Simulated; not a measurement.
# ZrO2: the cost of one run

Method: DFT r2SCAN, scalar-relativistic, plane waves, PAW.

### 1 The system as given

The structure is tetragonal, space group I4/mmm (No. 139). Conventional cell: a = 3.051 Å, b = 3.051 Å, c = 7.483 Å, α = 90.00°, β = 90.00°, γ = 90.00°. Zr (site symmetry 4/mmm) is surrounded by 10 O at 2.49 to 2.51 Å. O (site symmetry 4mm) has 5 O at 2.47 to 2.50 Å and 5 Zr at 2.49 to 2.51 Å as nearest neighbours.

Coordinates:

```
CELL_PARAMETERS angstrom
-1.52526 1.52526 3.74164
1.52526 -1.52526 3.74164
1.52526 1.52526 -3.74164
ATOMIC_POSITIONS crystal
Zr 0.00000 0.00000 0.00000
O 0.66500 0.66500 0.00000
O 0.33500 0.33500 0.00000
```

This is candidate A: MoSi2 (C11b) type (I4/mmm, No. 139).

(A quick probe on a coarse mesh, which set the mesh and smearing, is not shown.)

### 3 Coarse relaxation (candidate A)

input.yaml reads:

```yaml
crystal:
  lattice:
    - [-1.5252564769, 1.5252564769, 3.741644795]
    - [1.5252564769, -1.5252564769, 3.741644795]
    - [1.5252564769, 1.5252564769, -3.741644795]
  atoms:
    - { symbol: Zr, position: [0.0, 0.0, 0.0] }
    - { symbol: O, position: [0.665, 0.665, 0.0] }
    - { symbol: O, position: [0.335, 0.335, 0.0] }
basis:
  ecutwfc: 500
kpoints:
  mp_grid: { grid: [8, 8, 8] }
hamiltonian:
  xc: r2scan
scf:
  occupations: { method: gaussian, width: 0.1 }
  lower_state_search: "off"
output:
  forces: true
  stress: true
  eigenvalues: true
relax:
  adjacent_minimum: "off"
  f_tol: 0.04
  max_steps: 70
  cell: { stress_tol: 0.4 }
```

Started as:

```
$ dft run input.yaml --threads 1 --pin off --max-ram 3072MiB --backend cpu --events-out ev --progress --plain --runs-dir out
```

**Question.** How long does this run take on 1 thread of Arm Neoverse V2, shared host, and how much memory does it need?

About 42 s, with a peak of 0.42 GiB.
